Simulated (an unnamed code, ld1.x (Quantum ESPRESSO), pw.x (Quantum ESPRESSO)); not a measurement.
# What a changed setting does to a pw.x run (sc Au)

Potential: norm-conserving Troullier–Martins (Kleinman–Bylander form), ld1.x (Quantum ESPRESSO) 7.5, PBEsol; core [Xe] 4f14, reference 5d10 6s1 6p0; waves: 6s (bound): rc 2.30 bohr; 6p (bound, empty): rc 2.70 bohr; 5d (bound): rc 1.40 bohr; local part: all-electron potential smoothed inside 2.35 bohr (lloc = -1); core correction: a·sin(br)/r model core, default radius (core density twice the valence density).

The reference run (k-mesh 12³, cutoffs 100/400 Ry, Fermi–Dirac 0.01 Ry, mixing_beta 0.4, conv_thr 1e-9, no spin) gives 1.51 GPa at 19.489 Å³/atom, where all-electron LAPW gives 0.34 GPa. This run, with its own iteration cap, changes ecutrho/ecutwfc to 6.

```
&control
  calculation='scf', prefix='x', pseudo_dir='./', outdir='./tmp', tstress=.true., disk_io='none'
/
&system
  ibrav=0, nat=1, ntyp=1, ecutwfc=100, ecutrho=600, nbnd=13,
  occupations='smearing', smearing='fd', degauss=0.01
/
&electrons
  conv_thr=1e-09, mixing_beta=0.4, electron_maxstep=60
/
ATOMIC_SPECIES
Au 1.0 Au.UPF
CELL_PARAMETERS angstrom
  2.69110010 0.00000000 0.00000000
  0.00000000 2.69110010 0.00000000
  0.00000000 0.00000000 2.69110010
ATOMIC_POSITIONS crystal
Au 0.0000 0.0000 0.0000
K_POINTS automatic
12 12 12 0 0 0
```

```bash
pw.x < Au.scf.in > Au.scf.out
```

Question: How does the run end?

Answer: It converges in 8 iterations; the free energy moves by -1.6 meV/atom and the pressure by -0.02 GPa.

```
Message from routine setup:
     using ibrav=0 with symmetry is DISCOURAGED, use correct ibrav instead
     lattice parameter (alat)  =       5.0854  a.u.
     unit-cell volume          =     131.5183 (a.u.)^3
     number of electrons       =        11.00
     number of Kohn-Sham states=           13
     kinetic-energy cutoff     =     100.0000  Ry
     charge density cutoff     =     600.0000  Ry
     scf convergence threshold =      1.0E-09
     Exchange-correlation= PBESOL
     number of k points=    84  Fermi-Dirac smearing, width (Ry)=  0.0100
     iteration #  1     ecut=   100.00 Ry     beta= 0.40
     total energy              =     -92.42982931 Ry
     estimated scf accuracy    <       0.09426589 Ry
     iteration #  2     ecut=   100.00 Ry     beta= 0.40
     total energy              =     -92.44907937 Ry
     estimated scf accuracy    <       0.00044095 Ry
     iteration #  3     ecut=   100.00 Ry     beta= 0.40
     total energy              =     -92.44914702 Ry
     estimated scf accuracy    <       0.00016539 Ry
     iteration #  4     ecut=   100.00 Ry     beta= 0.40
     total energy              =     -92.44915127 Ry
     estimated scf accuracy    <       0.00000377 Ry
     iteration #  5     ecut=   100.00 Ry     beta= 0.40
     total energy              =     -92.44915136 Ry
     estimated scf accuracy    <       0.00000039 Ry
     iteration #  6     ecut=   100.00 Ry     beta= 0.40
     total energy              =     -92.44915144 Ry
     estimated scf accuracy    <       0.00000016 Ry
     iteration #  7     ecut=   100.00 Ry     beta= 0.40
     total energy              =     -92.44915146 Ry
     estimated scf accuracy    <          4.9E-09 Ry
     iteration #  8     ecut=   100.00 Ry     beta= 0.40
     the Fermi energy is    12.5628 ev
!    total energy              =     -92.44915146 Ry
     estimated scf accuracy    <          6.2E-11 Ry
     smearing contrib. (-TS)   =      -0.00154158 Ry
     The total energy is F=E-TS. E is the sum of the following terms:
     one-electron contribution =       4.83577584 Ry
     hartree contribution      =       9.71879465 Ry
     xc contribution           =     -39.49320397 Ry
     ewald contribution        =     -67.50897641 Ry
     convergence has been achieved in   8 iterations
          total   stress  (Ry/bohr**3)                   (kbar)     P=       14.87
     Message from routine punch:
     Nothing written, as per user request (disk_io='none')
```

The run took about 20 s on one core of a shared host (Intel(R) Xeon(R) Platinum 8488C, 96 threads, 744 GiB, load 48).
